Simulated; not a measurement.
# A series in volume per atom on LiF

All results are calculated. Density functional energy, stress (positive in compression), forces and moments (in spheres) of a cell at fixed atoms, energy at zero smearing over the elements' standard states in the same functional; plane waves with PAW datasets, Gamma-centred k mesh.

Cell of the first row (space group F-43m, No. 216):
```
CELL_PARAMETERS angstrom
0.00000 2.09140 2.09140
2.09140 0.00000 2.09140
2.09140 2.09140 0.00000
ATOMIC_POSITIONS crystal
Li 0.75000 0.75000 0.75000
F 0.00000 0.00000 0.00000
```

Settings of every row: functional PBE; dispersion none; spin none; wave cutoff 420 eV; k mesh 10x10x10; occupations gaussian; smearing width 0.02 eV.

Limits: the cell comes from a prototype or a list of computed structures and needn't be the stable phase.

| row | volume per atom (Å³) | energy over elements (eV/atom) | pressure (GPa) |
| --- | --- | --- | --- |
| 1 | 9.147 | -2.912 | 8.57 |
| 2 | 9.459 | -2.926 | 5.89 |
| 3 | 9.771 | ? | ? |
| 4 | 10.083 | -2.9402 | 1.64 |
| 5 | 10.706 | -2.9403 | -1.46 |
| 6 | 11.018 | -2.9362 | -2.69 |
| 7 | 11.434 | -2.9274 | -4.07 |

Question: what energy over elements and pressure should row 3 give?

Worked fit of energy over elements. Take u = (V_r/V)^(2/3) − 1 with V_r = 10.395 Å³ an atom, which is twice the finite (Eulerian) strain; such expansions in the strain, on which the Birch-Murnaghan equation of state is built, carry the rest volume and the bulk modulus. The shown rows have u = 0.08901, 0.06493, 0.02052, -0.01946, -0.03806, -0.06154. Least squares give energy over elements = −2.94176 − 0.0016 × u + 3.771 × u² eV/atom; a straight line predicts inner rows, each left out in turn, worse (root mean square 0.0081 against 3.7e-05 eV/atom). All shown rows lie on it to the printed digit. Its lowest point lies at u = 0.0002, or V = 10.39 Å³ an atom, and the curvature there gives the bulk modulus at fixed shape and fractions, B = (4/9)(1 + u)² E″(u)/V = 51.7 GPa. The withheld row has u = 0.04213, so the fit gives −2.94176 − 0.0016 × (0.04213) + 3.771 × (0.04213)² = -2.9351 eV/atom.

The calculation gave -2.9352 eV/atom. The fit lies 0.0001 eV/atom (0.35 % of the column's range) above it, one unit of the last digit.

Worked fit of pressure. Take u = (V_r/V)^(2/3) − 1 with V_r = 10.395 Å³ an atom, which is twice the finite (Eulerian) strain; such expansions in the strain, on which the Birch-Murnaghan equation of state is built, carry the rest volume and the bulk modulus. The shown rows have u = 0.08901, 0.06493, 0.02052, -0.01946, -0.03806, -0.06154. Least squares give pressure = −0.03 + 77.33 × u + 201.1 × u² + 178 × u³ GPa; a parabola predicts inner rows, each left out in turn, worse (root mean square 0.025 against 0.0052 GPa). All shown rows lie on it to the printed digit. The pressure vanishes at u = 0.0004, or V = 10.39 Å³ an atom, and there the bulk modulus at fixed shape and fractions is B = −V dP/dV = (2/3)(1 + u) dP/du = 51.7 GPa. The withheld row has u = 0.04213, so the fit gives −0.03 + 77.33 × (0.04213) + 201.1 × (0.04213)² + 178 × (0.04213)³ = 3.60 GPa.

The calculation gave 3.6 GPa. The fit meets it to the printed digit.

Time and hardware: 7 timed runs behind this (PBE single point; inputs of 2 atoms) needed 0.82 to 0.94 s of wall time each (median 0.92 s), on one thread of Arm Neoverse V2. Launch command: `dft run input.yaml --threads 1 --pin off --max-ram 2560MiB --backend cpu --events-out ev --progress --plain --runs-dir out`. The hosts were shared with other jobs. The program was a development build.
